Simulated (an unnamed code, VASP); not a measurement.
# Two plane-wave programs on MnF2

```
CELL_PARAMETERS angstrom
0.00000 1.83229 9.59507
-3.17363 0.00000 0.00000
0.00000 -1.83229 4.79753
ATOMIC_POSITIONS crystal
Mn 0.00000 0.00000 0.00000
Mn 0.50000 0.50000 0.00000
F 0.25200 0.00000 0.25200
F 0.75200 0.50000 0.25200
F 0.74800 0.00000 0.74800
F 0.24800 0.50000 0.74800
```

The cell was built by a generator and needn't be a form met in nature.

Alike in both runs: task single point; functional PBE; k mesh 4 × 6 × 7; occupations gaussian, width 0.05 eV; collinear spin, antiferromagnetic start; Hubbard terms Mn d U = 4 eV.

|  | VASP | unnamed code |
| --- | --- | --- |
| version | VASP 6.6.1 | unnamed code |
| potentials or method | VASP PAW PBE potentials, release 64 (Mn_pv, F) | unnamed-code PAW |
| plane-wave cutoff (eV) | 520 | 420 |
| valence electrons in the cell | 54 | 58 |

|  | VASP | unnamed code | unnamed code less VASP |
| --- | --- | --- | --- |
| gap on the k mesh at the Fermi level (eV) | 3.72 | 3.79 | +0.071 |
| least direct gap on the mesh (eV) | 3.73 | 3.80 | +0.071 |
| pressure (GPa) | 0.2 | 1.1 | +0.85 |
| largest component of the traceless stress (GPa) | 7.29 | 7.28 | -0.003 |
| rms of the force components (eV/Å) | 0.410 | 0.383 | -0.0266 |
| net moment per atom (μB) | 0.00 | 0.00 | 0.000 |
| size of the moment on the site where the two differ most (μB) | 4.67 | 4.29 | -0.384 |

Site moments also hang on the region over which each program counts them. The programs project onto different local orbitals, so the same U acts differently. Atom by atom the forces differ by 0.027 eV/Å (rms over components). The two sets of potentials don't hold the same shells in valence.

Caveats: an odd mesh through Γ misses points on the zone boundary, where band edges often lie (VASP); the magnetic or orbital state may not be the lowest (unnamed code); odd divisions of the mesh miss points on the zone boundary, where band edges often lie, so the gap on the mesh can be too wide (unnamed code); the pressure holds a Pulay correction of +0.6 GPa for the finite cutoff (unnamed code). The state reached can hang on the start; a lower one may exist.

Time and hardware:

- unnamed code: 12 s of wall time on 2 threads of an Arm Neoverse V2, started by `dft run input.yaml --threads 2 --pin off --max-ram 5632MiB --backend cpu --events-out ev --progress --plain --runs-dir out`.

Each run was timed once on a host shared with other jobs, which can slow it. A run may also have computed things that aren't shown. The unnamed code was a development build.
